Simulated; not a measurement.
The cell below belongs to a search over invented structures; it isn't taken from experiment.

Input and command of a plane-wave DFT calculation:

```yaml
crystal:
  lattice:
    - [3.5248233842, 0.0, 0.0]
    - [0.0, 3.5248233842, 0.0]
    - [0.0, 0.0, 3.999265414]
  atoms:
    - { symbol: Ni, position: [0.0, 0.0, 0.0], spin: 1.01 }
    - { symbol: O, position: [0.5, 0.0, 0.0], spin: 0.62 }
    - { symbol: O, position: [0.0, 0.5, 0.0], spin: 0.62 }
basis:
  ecutwfc: 420
kpoints:
  mp_grid: { grid: [14, 14, 12] }
hamiltonian:
  xc: pbe
scf:
  occupations: { method: gaussian, width: 0.1 }
output:
  forces: true
  stress: true
  eigenvalues: true
  populations: true
magnetization:
  spin_polarized: true
relax:
  adjacent_minimum: "off"
  f_tol: 0.01
  max_steps: 80
  cell: { stress_tol: 0.05 }
```

```bash
dft run input.yaml --threads 1 --pin off --max-ram 2048MiB --backend cpu --events-out ev --progress --plain --runs-dir out
```

Processor: Intel(R) Xeon(R) Platinum 8375C CPU @ 2.90GHz (Ice Lake), 1 thread, on a host shared with other jobs.

Estimate time, memory and problem size.

About 9.2 min, peak memory 0.72 GiB. It solves 21 bands at 252 k points (after reduction by symmetry) with about 1019 plane waves (on the last cell), in 189 SCF iterations over 20 ionic steps.
